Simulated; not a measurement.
Input

```yaml
crystal:
  lattice:
    - [-1.7919242752, 1.7919242752, 1.7919242752]
    - [1.7919242752, -1.7919242752, 1.7919242752]
    - [1.7919242752, 1.7919242752, -1.7919242752]
  atoms:
    - { symbol: Hf, position: [0.0, 0.0, 0.0] }
hamiltonian:
  xc: rpbe
  pseudopotentials:
    kind: paw
    paw:
      Hf: "pseudopotentials/Hf.paw"
basis:
  ecutwfc: 420
  fft_grid_basis: typed
kpoints:
  mp_grid: { grid: [20, 20, 20], shift: [0, 0, 0] }
magnetization:
  spin_polarized: false
scf:
  occupations: { method: fermi_dirac, width: 0.1 }
```

and its output:

```
Engine: dft, aarch64-unknown-linux-gnu
Pseudopotentials: kind: paw
Pseudopotential: Hf, paw, valence charge 26, recommended cutoff 420 eV (normal) 
Functional definition: RPBE
  parameter kappa = 0.804
  parameter beta = 0.06672455060314922
  exchange = rpbe_x(kappa = kappa, mu = beta*pi^2/3)
  correlation = pbe_c(beta = beta)
Crystal: 1 atoms, lattice volume = 23.015 Å³
Basis set: ecut = 420 eV, 429 PW (Γ)
Bands: 17, of which v1, the nominal top of the filled ones, is band 13 counted from 1 (12 counted from 0)
Symmetry: 48 space group operations
Space group: Im-3m (ITA 229), of the structure as read, at distance tolerance 2.8e-5 Å
k-points: 256 of 8000
Non-local potential: Hf, projectors of the file, l = 0: 3, l = 1: 2, l = 2: 2, l = 3: 3
PAW form: soft (Blöchl's): semilocal exchange-correlation on the pseudo side does not see the compensation charge
PAW frozen core: Hf, regenerated for the run's functional, and the local potential with it (the file was generated under x = pbe(κ = 0.804, μ = 0.2195149727645171), c = pbe(β = 0.06672455060314922))
PAW one-centre angular grid: Hf, 590 points (default); XC on 64 Gauss nodes
Initial density: superposition of atomic densities (neutral atoms: chi_scale 0, normalization atom), corrected by the library's trained network
Initial wavefunctions: pseudopotential atomic-orbital guess
Functional: x = rpbe, c = pbe(β = 0.06672455060314922)
SCF iter   1: F=—  HF=-15733.633936 eV  |F-HF|=—  |Δ(HF+E_count)|=         —  Δρ=2.37e-3  dr2=3.05e-4  ethr=1.77e-3  ⟨swp⟩=4.6  Hψ=18236  notcnv=0
SCF iter   2: F=—  HF=-15733.634145 eV  |F-HF|=—  |Δ(HF+E_count)|=   2.09e-4  Δρ=1.43e-3  dr2=1.23e-4  ethr=1.17e-6  ⟨swp⟩=2.1  Hψ=9608  notcnv=0
SCF iter   3: F=—  HF=-15733.634322 eV  |F-HF|=—  |Δ(HF+E_count)|=   1.77e-4  Δρ=4.41e-4  dr2=1.75e-5  ethr=4.74e-7  ⟨swp⟩=2.0  Hψ=7462  notcnv=0
SCF iter   4: F=—  HF=-15733.634321 eV  |F-HF|=—  |Δ(HF+E_count)|=   1.48e-6  Δρ=1.32e-4  dr2=2.69e-6  ethr=6.73e-8  ⟨swp⟩=2.0  Hψ=7730  notcnv=0
SCF iter   5: F=—  HF=-15733.634321 eV  |F-HF|=—  |Δ(HF+E_count)|=   2.65e-7  Δρ=2.78e-5  dr2=1.16e-7  ethr=1.03e-8  ⟨swp⟩=2.8  Hψ=7658  notcnv=0
SCF iter   6: F=-15733.634321 eV  HF=-15733.634321 eV  |F-HF|=1.44e-8  |Δ(HF+E_count)|=   7.78e-8  Δρ=8.39e-6  dr2=4.52e-9  ethr=3.85e-10  ⟨swp⟩=3.1  Hψ=10649  notcnv=0
SCF 1 converged in 6 iterations: F = -15733.634321 eV  dr2 = 4.52e-9
SCF converged after 6 iterations
Free energy (F): -15733.634321 eV
Harris-Foulkes:  -15733.634321 eV  (|F-HF|=1.44e-8)
Internal energy: -15733.567026 eV  (E = F + TS)
E sigma→0 (E₀):  -15733.600674 eV
Entropy (-TS):   -0.067295 eV (-67.295 meV/atom)
Fermi energy:    19.060483 eV
--- Per-component energies (eV) ---
  E_band       = 21.509978
  E_kinetic    = 423.555088
  E_local      = -5143.294185  (includes V_loc(G=0)·N_el)
  E_nonlocal   = -1246.209485
  E_hartree    = 2414.492972
  E_xc         = -300.138654
  E_vxc        = -265.540819  (∫ρ·V_xc dr)
  E_paw        = -6939.490615  (= ΣΔE_a)
  E_vpaw       = 1424.016765  (= ΣTr[D̂ρ^β])
  E_aug_tail   = -0.000001  (compensation charges beyond the density's cutoff)
  E_ewald      = -4942.296169
  E_core_change = -0.185977  (= ΣΔE_core)
  E_smearing   = -0.067295  (= −TS)
  E_closure    = -0.000000  (closes the sum)
  Σ components = -15733.634321   (vs F -15733.634321, Δ=0.00e0)
```

The run behind this took 2.3 s of wall time on 2 threads of Arm Neoverse V1. The host was shared with other jobs. The program was a development build.
